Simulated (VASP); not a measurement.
# TaS₂: core levels, initial state

TaS₂, slab, 6 atoms in the cell. PBE, core levels, initial state; PAW potentials S, Ta_pv (PBE set).

## Input

INCAR:
```
SYSTEM = TaS2
GGA = PE
PREC = Accurate
ENCUT = 650
EDIFF = 1E-8
LREAL = .FALSE.
LASPH = .TRUE.
ALGO = Normal
NELM = 120
LWAVE = .FALSE.
LCHARG = .FALSE.
ISMEAR = 0
SIGMA = 0.02
ICORELEVEL = 1
KPAR = 4
```

KPOINTS:
```
Automatic mesh
0
Gamma
  26 26 1
  0 0 0
```

POSCAR:
```
TaS2
1.0
    3.3500021206      0.0000000000      0.0000000000
   -1.6750010603      2.9011869392      0.0000000000
    0.0000000000      0.0000000000     23.7900000000
S Ta
4 2
Direct
    0.6666666667      0.3333333334      0.3152585120
    0.3333333333      0.6666666666      0.4384195040
    0.6666666667      0.3333333334      0.5615804960
    0.3333333333      0.6666666666      0.6847414880
    0.0000000000      0.0000000000      0.3768390080
    0.0000000000      0.0000000000      0.6231609920
```

Commands:
```
cat potpaw_PBE.64/S/POTCAR potpaw_PBE.64/Ta_pv/POTCAR > POTCAR
mpirun -np 4 vasp_std > vasp.out
```

## Result

Core levels:

| Atoms | Below the reference (eV) | Shift (eV) |
|---|---|---|
| S1, S4 | 150.64 | 0.00 |
| S2, S3 | 150.69 | 0.06 |
| Ta1, Ta2 | 20.63 | 0.00 |

Levels are counted from the Fermi level; shells: S 2p, Ta 4f.

Limits: Levels are depths of S 2p, Ta 4f below the Fermi level.

VASP 6.6.1 took 275 s on 4 cores (Intel Xeon Platinum 8259CL @ 2.50GHz (Skylake/Cascade Lake)), a shared host.
